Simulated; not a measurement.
# Eigenvalues along a path: BAs (checkerboard layer)

```yaml
crystal:
  lattice:
    - [3.05117, 0.00000, 0.00000]
    - [0.00000, 3.05117, 0.00000]
    - [0.00000, 0.00000, 16.00000]
  atoms:
    - { symbol: B, position: [0.00000, 0.00000, 0.50000] }
    - { symbol: As, position: [0.50000, 0.50000, 0.50000] }
```

The layer was relaxed from a prototype, whose stability wasn't tested.

Level of theory: DFT with PBE, with spin–orbit coupling, in the program; a Γ-centred 10×10×1 k mesh, Fermi–Dirac smearing of 0.03 eV, no spin polarisation. PAW: frozen-core files, cutoff 420 eV.

This run: spin-orbit coupling on.

Path points, in fractions of the reciprocal vectors: Γ (0.000, 0.000, 0.000), X (0.000, 0.500, 0.000), M (0.500, 0.500, 0.000). Levels in eV from the Fermi level; bands 11 to 24, counted from the lowest band of the run. The gap is zero.

```
# k(1/Å) point b11 b12 b13 b14 b15 b16 b17 b18 b19 b20 b21 b22 b23 b24
0.000 Γ -14.04 -14.04 -4.09 -4.09 -1.56 -1.56 -1.41 -1.41 2.17 2.17 3.48 3.48 4.63 4.63
0.257 - -13.83 -13.83 -3.85 -3.85 -3.03 -3.03 -1.22 -1.22 3.04 3.04 3.74 3.74 4.87 4.87
0.515 - -13.19 -13.19 -5.51 -5.51 -3.13 -3.13 -0.46 -0.46 3.85 3.85 3.95 3.95 4.52 4.52
0.772 - -12.22 -12.22 -7.71 -7.71 -1.97 -1.97 0.79 0.79 1.74 1.74 4.71 4.71 4.92 4.92
1.030 X -11.51 -11.51 -8.85 -8.85 -0.76 -0.76 0.16 0.16 2.08 2.08 3.19 3.19 5.14 5.14
1.287 - -11.27 -11.27 -8.65 -8.65 -0.56 -0.56 0.35 0.35 0.63 0.63 0.83 0.83 7.09 7.09
1.544 - -10.57 -10.57 -8.04 -8.04 -2.39 -2.39 -1.33 -1.33 0.01 0.01 0.88 0.88 8.14 8.14
1.802 - -9.46 -9.46 -7.10 -7.10 -4.93 -4.93 -3.33 -3.33 0.75 0.75 1.58 1.58 7.75 7.75
2.059 M -8.54 -8.54 -6.40 -6.40 -6.28 -6.28 -4.45 -4.45 1.15 1.15 1.97 1.97 7.01 7.01
2.423 - -10.29 -10.29 -5.89 -5.89 -5.78 -5.78 -2.03 -2.03 -0.11 -0.11 2.11 2.11 7.50 7.50
2.787 - -12.32 -12.32 -4.67 -4.67 -4.54 -4.54 -2.21 -2.21 2.41 2.41 3.38 3.38 5.50 5.50
3.151 - -13.61 -13.61 -3.62 -3.62 -2.91 -2.91 -2.66 -2.66 3.86 3.86 4.25 4.25 5.05 5.05
3.515 Γ -14.04 -14.04 -4.09 -4.09 -1.56 -1.56 -1.41 -1.41 2.17 2.17 3.48 3.48 4.63 4.63
```

Time and hardware: the run behind this (2 atoms in its input) took 64 s of wall time on one thread of Arm Neoverse V1, with a peak memory of 0.56 GiB. The command was `dft run input.yaml --threads 1 --pin off --max-ram 3584MiB --backend cpu --events-out ev --progress --plain --runs-dir out`. The host was shared, so the time is rough. The program was a development build.
